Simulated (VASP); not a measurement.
Here is a VASP 6.6.1 calculation.

The input INCAR:

```
SYSTEM = CuI
PREC = Accurate
ENCUT = 520
EDIFF = 1E-6
ISMEAR = 0
SIGMA = 0.1
LREAL = .False.
LASPH = .True.
NELM = 150
ALGO = Normal
ISIF = 2
LWAVE = .False.
LCHARG = .True.
ISPIN = 2
MAGMOM = 1 1 1 0 0 0
LORBIT = 11
LMAXMIX = 4
GGA = PE
LELF = .True.
LVHAR = .True.
NBANDS = 40
```

The input KPOINTS:

```
regular mesh
0
Gamma
  4 4 4
  0 0 0
```

Contents of POSCAR:

```
CuI
1.0
    5.3136000000      0.0000000000      0.0000000000
    0.0000000000      5.3136000000      0.0000000000
    0.0000000000      0.0000000000      5.3136000000
Cu I
3 3
Direct
    0.0000000000      0.5000000000      0.0000000000
    0.0000000000      0.0000000000      0.5000000000
    0.5000000000      0.0000000000      0.0000000000
    0.5000000000      0.0000000000      0.5000000000
    0.5000000000      0.5000000000      0.0000000000
    0.0000000000      0.5000000000      0.5000000000
```

Potentials or basis: VASP PAW PBE potentials, release 64 (Cu, I).

Run with:

```sh
$ cat potpaw_PBE.64/Cu/POTCAR potpaw_PBE.64/I/POTCAR > POTCAR
$ mpirun -np 1 vasp_std > vasp.out
```

(1) Predict the net moment.

(2) Predict the pressure.

(3) What does it give for the band gap on the k mesh?

Answers

(1) 0.00 μB per cell.

(2) 4.9 GPa.

(3) none (metal or under the smearing width).

Caveat: semilocal functionals often make such compounds metallic where correlation or magnetic order opens a gap, which also shifts bond lengths.

The PBE single point behind this (6 atoms in its input) took 58 s on one MPI rank of Intel Xeon 6975P-C (Granite Rapids). The host was shared with other jobs, which can slow a run.
